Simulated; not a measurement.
Structure: InGa3N4, ordered on the zincblende lattice (P-4m2) with 8 atoms a cell, at its r2SCAN minimum. Space group P-4m2 (No. 115), tetragonal; conventional cell a = 3.258 Å, c = 9.301 Å, 12.34 Å³ an atom. Ga is surrounded by 4 N at 1.96 Å; N is surrounded by 4 Ga at 1.96 Å; N is surrounded by 2 Ga at 1.96 Å and 2 In at 2.13 Å; In is surrounded by 4 N at 2.13 Å.

```
Ga N In
1.0
     3.25766    0.00000    0.00000
     0.00000    3.25766    0.00000
     0.00000    0.00000    9.30063
Ga N In
3 4 1
Direct
  0.00000 0.00000 0.76452
  0.50000 0.50000 0.00000
  0.00000 0.00000 0.23548
  0.00000 0.50000 0.88237
  0.50000 0.00000 0.11763
  0.00000 0.50000 0.35204
  0.50000 0.00000 0.64796
  0.50000 0.50000 0.50000
```

The questions ask for values computed with a PAW code on this geometry. Non-magnetic throughout. Whether this structure exists isn't addressed.

Given (8×8×4 mesh): With PBE the gap is 0.89 eV and direct, at Γ.

Question: Estimate the gap with PBE+SOC on 8×8×4.

Answer: With PBE+SOC the gap is 0.89 eV and direct, at Γ. The gap differs by 0.00 eV from PBE's.

Question: What does r2SCAN give for the gap (8×8×4 mesh)?

Answer: With r2SCAN the gap is 1.24 eV and direct, at Γ. The gap differs by +0.35 eV from PBE's.

Question: What does HSE06 give for the gap (4×4×2 mesh)?

Answer: The HSE06 gap is direct at Γ: 2.03 eV. The gap differs by +1.14 eV from PBE's.

Question: How does the gap change from PBE to PBE0 (4×4×2)?

Answer: The PBE0 gap is direct at Γ: 2.72 eV. The gap differs by +1.83 eV from PBE's.

Question: What are ε∞ and the Born charges with r2SCAN?

Answer: ε∞: 6.19 along x and y, 6.21 along z. Born charges, averaged over directions: Ga +2.73 to +2.76, N -2.77 to -2.73, In +2.78 e.

Question: What do these levels agree on?

Answer: r2SCAN covers 31 % of the step from PBE to HSE06, while HSE06 needs about 4 times r2SCAN's rough cost (on a coarser mesh). Spin-orbit coupling moves the least or the direct gap by up to 0.01 eV, so it can be left out where a tenth of an eV counts. All these functionals give a gap of the same kind, direct.

Only the levels marked +SOC include spin-orbit coupling.

Cost: 8 timed runs behind this (inputs of 8 atoms) needed 10 s to 2.4 min of wall time each (median 49 s), on 4 threads of Arm Neoverse V1. Of these: PBE band structure, 10 s; r2SCAN single point, 13 s; PBE relaxation, 43 s; PBE0 single point, 54 s; HSE06 single point, 54 s; r2SCAN relaxation, 57 s. Launch command: `dft run input.yaml --threads 4 --pin off --max-ram 6451MiB --backend cpu --events-out ev --progress --plain --runs-dir out`. Each time covers all that its run computed. The hosts were shared, so the times are rough. The program was a development build.
